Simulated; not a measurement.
## Equation of state of manganese, fcc

Theory: DFT, PBEsol, plane waves (420 eV) with PAW, scalar-relativistic. (PAW data from PBE, frozen cores regenerated.)

The cell is scaled uniformly from the relaxed one, with fractional coordinates and shape fixed. Energies are extrapolated to zero smearing, pressures are those at the given smearing. Magnetic state: spin not included.

```tsv
V (Å³/atom)	E − E₀ (meV/atom)	P (GPa)
9.122	176.9	52.02
9.537	71.9	30.86
9.951	16.1	13.82
10.366	0.0	0.08
10.781	15.9	-11.00
11.195	57.6	-19.92
11.610	120.1	-27.07
```

Question: Fit a third-order Birch-Murnaghan equation.

Answer: V₀ = 10.35 Å³/atom, B₀ = 309 GPa, B₀′ = 4.4.

Cost: 7 timed runs behind this (PBEsol equation of state) needed 0.77 to 1.1 s of wall time each (median 0.85 s), on 2 threads (processor not recorded). The program was a development build.
